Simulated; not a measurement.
Level of theory: DFT PBE, scalar-relativistic, plane waves, PAW. All cells share a 420 eV cutoff and Γ-centred k meshes spaced at most about 0.3 Å⁻¹ (about 0.25 or finer for metals, 2π included). No spin polarisation in the final relaxations.

All energies are static (0 K, no zero-point motion).

Two relaxed structures of Ge₂N:

A.

```
Ge N
1.0
     4.44488    0.00000    0.00000
    -2.22244    3.84938    0.00000
     0.00000    0.00000    5.08026
Ge N
4 2
Direct
  0.33333 0.66667 0.25000
  0.66667 0.33333 0.75000
  0.00000 0.00000 0.00000
  0.00000 0.00000 0.50000
  0.33333 0.66667 0.75000
  0.66667 0.33333 0.25000
```

B.

```
Ge N
1.0
    -2.14595    2.14595    2.68528
     2.14595   -2.14595    2.68528
     2.14595    2.14595   -2.68528
Ge N
2 1
Direct
  0.75000 0.25000 0.50000
  0.25000 0.75000 0.50000
  0.00000 0.00000 0.00000
```

Task: Which form is favoured at zero pressure, and by what margin per atom?

Result: They are level within the accuracy (2 meV/atom apart, with B the lower in these runs). A has the Ni2In type, space group P6_3/mmc (No. 194), 14.5 Å³/atom and no gap on its mesh; B has space group I4/mmm (No. 139), 16.5 Å³/atom and no gap. Counting N atoms around Ge (those within 1.25 times the shortest such distance or 1.15 times the sum of covalent radii, 1.27 where that leaves under three; the shortest distance is added where it exceeds 1.18 times the sum of covalent radii; a slash parts the counts of unlike sites), A has Ge 5 from 2.5 Å/6 from 2.9 Å and B has Ge 4 from 2.5 Å. A holds Ge–Ge chains (shortest 2.54 Å); in B the shortest Ge–Ge distance is 2.69 Å, near bonding range too. Even the lower one lies +1.22 eV/atom against the reference forms of the elements (uncorrected), so neither is stable at this level. Both come from invented guesses. A third cell relaxed alike, in P-3m1, lies 0.70 eV/atom below the lower of the two.

For metals, differences of a few meV/atom aren't resolved. In I4/mmm an odd number of electrons in the primitive cell allows no gap without spin; a larger cell or a magnetic state could open one. A magnetic state wasn't ruled out in cells without spin, among them I4/mmm. Cells relaxed within their symmetry can be saddle points.

Time and hardware: 3 of the runs behind this (PBE cell relaxation; inputs of 3 to 6 atoms) took 3 to 5.9 min of wall time each, on one thread of Intel Xeon at 2.5 GHz (Skylake/Cascade Lake). Launch command: `dft run input.yaml --threads 1 --pin off --max-ram 2560MiB --backend cpu --events-out ev --progress --plain --runs-dir out`. The hosts were shared, so the times are rough. The program was a development build.
